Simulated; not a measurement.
input.yaml

```yaml
crystal:
  lattice:
    - [-1.9021004258, 1.5915860418, 1.2815361668]
    - [1.5915860418, -1.9021004258, 1.2815361668]
    - [3.2457890327, 3.2457890327, -1.8502438298]
  atoms:
    - { symbol: Zn, position: [0.9511457789, 0.0488542211, 1.0] }
    - { symbol: Zn, position: [0.7988542211, 0.2011457789, 0.5] }
hamiltonian:
  xc: pbesol
  pseudopotentials:
    kind: paw
    paw:
      Zn: "pseudopotentials/Zn.paw"
basis:
  ecutwfc: 420
  fft_grid_basis: typed
kpoints:
  mp_grid: { grid: [17, 17, 8], shift: [0, 0, 0] }
magnetization:
  spin_polarized: false
scf:
  occupations: { method: fermi_dirac, width: 0.1 }
  lower_state_search: "off"
output:
  stress: true
```

and its output:

```
Warning: the record states the generating functional pbe (its physics header spells it `PBE`), which answers neither for hamiltonian.xc's functional nor for the pbesol family's — results may be inconsistent (PPs are generated against a specific XC)
Engine: dft, aarch64-unknown-linux-gnu
Pseudopotentials: kind: paw
Pseudopotential: Zn, paw, valence charge 12, recommended cutoff 420 eV (normal) 
Functional definition: PBEsol
  exchange = pbesol_x
  correlation = pbesol_c
Crystal: 2 atoms, lattice volume = 27.057 Å³
Basis set: ecut = 420 eV, 547 PW (Γ)
Bands: 16, of which v1, the nominal top of the filled ones, is band 12 counted from 1 (11 counted from 0)
Symmetry: 4 space group operations
Space group: C2/c (ITA 15), of the structure as read, at distance tolerance 3.0e-5 Å
k-points: 621 of 2312
Non-local potential: Zn, projectors of the file, l = 0: 2, l = 1: 2, l = 2: 3, l = 3: 1
PAW form: soft (Blöchl's): semilocal exchange-correlation on the pseudo side does not see the compensation charge
PAW frozen core: Zn, regenerated for the run's functional, and the local potential with it (the file was generated under x = pbe(κ = 0.804, μ = 0.2195149727645171), c = pbe(β = 0.06672455060314922))
PAW one-centre angular grid: Zn, 590 points (default); XC on 64 Gauss nodes
Initial density: superposition of atomic densities (neutral atoms: chi_scale 0, normalization atom), corrected by the library's trained network
Initial wavefunctions: pseudopotential atomic-orbital guess
Functional: x = pbesol(κ = 0.804, μ = 0.12345679012345678), c = pbesol(β = 0.046)
SCF iter   1: F=—  HF=-6561.774716 eV  |F-HF|=—  |Δ(HF+E_count)|=         —  Δρ=6.24e-3  dr2=5.63e-3  ethr=1.77e-3  ⟨swp⟩=5.1  Hψ=48146  notcnv=0
SCF iter   2: F=—  HF=-6561.773625 eV  |F-HF|=—  |Δ(HF+E_count)|=   1.09e-3  Δρ=9.88e-4  dr2=1.89e-4  ethr=2.34e-5  ⟨swp⟩=2.0  Hψ=22233  notcnv=0
SCF iter   3: F=—  HF=-6561.773259 eV  |F-HF|=—  |Δ(HF+E_count)|=   3.66e-4  Δρ=7.64e-4  dr2=9.36e-5  ethr=7.88e-7  ⟨swp⟩=2.0  Hψ=17398  notcnv=0
SCF iter   4: F=—  HF=-6561.773228 eV  |F-HF|=—  |Δ(HF+E_count)|=   3.14e-5  Δρ=1.09e-4  dr2=1.06e-6  ethr=3.90e-7  ⟨swp⟩=2.7  Hψ=17932  notcnv=0
SCF iter   5: F=—  HF=-6561.773229 eV  |F-HF|=—  |Δ(HF+E_count)|=   1.61e-6  Δρ=3.78e-5  dr2=1.45e-7  ethr=4.40e-9  ⟨swp⟩=2.0  Hψ=17046  notcnv=0
SCF iter   6: F=-6561.773229 eV  HF=-6561.773229 eV  |F-HF|=1.38e-10  |Δ(HF+E_count)|=   2.04e-7  Δρ=2.59e-6  dr2=6.62e-10  ethr=4.17e-10  ⟨swp⟩=4.8  Hψ=38956  notcnv=0
SCF 1 converged in 6 iterations: F = -6561.773229 eV  dr2 = 6.62e-10
SCF converged after 6 iterations
Free energy (F): -6561.773229 eV
Harris-Foulkes:  -6561.773229 eV  (|F-HF|=1.38e-10)
Internal energy: -6561.760548 eV  (E = F + TS)
E sigma→0 (E₀):  -6561.766889 eV
Entropy (-TS):   -0.012681 eV (-6.341 meV/atom)
Fermi energy:    12.855364 eV
--- Per-component energies (eV) ---
  E_band       = 130.911729
  E_kinetic    = 264.660788
  E_local      = -2916.530504  (includes V_loc(G=0)·N_el)
  E_nonlocal   = 1222.138738
  E_hartree    = 1224.139035
  E_xc         = -274.352217
  E_vxc        = -108.853568  (∫ρ·V_xc dr)
  E_paw        = -3573.830287  (= ΣΔE_a)
  E_vpaw       = -778.782376  (= ΣTr[D̂ρ^β])
  E_aug_tail   = -0.000755  (compensation charges beyond the density's cutoff)
  E_ewald      = -2509.580056
  E_core_change = 1.594710  (= ΣΔE_core)
  E_smearing   = -0.012681  (= −TS)
  E_closure    = -0.000000  (closes the sum)
  Σ components = -6561.773229   (vs F -6561.773229, Δ=0.00e0)
--- Stress (GPa, compression-positive) ---
        3.272128       1.041422      -0.557363
        1.041422       3.272128      -0.557363
       -0.557363      -0.557363       5.813027
  P = ⅓ Tr σ = 4.1191 GPa (41.191 kbar)
```

Run time: the PBEsol equation of state behind this (2 atoms in its input) needed 8.3 s on 2 threads (processor not recorded). The program was a development build.
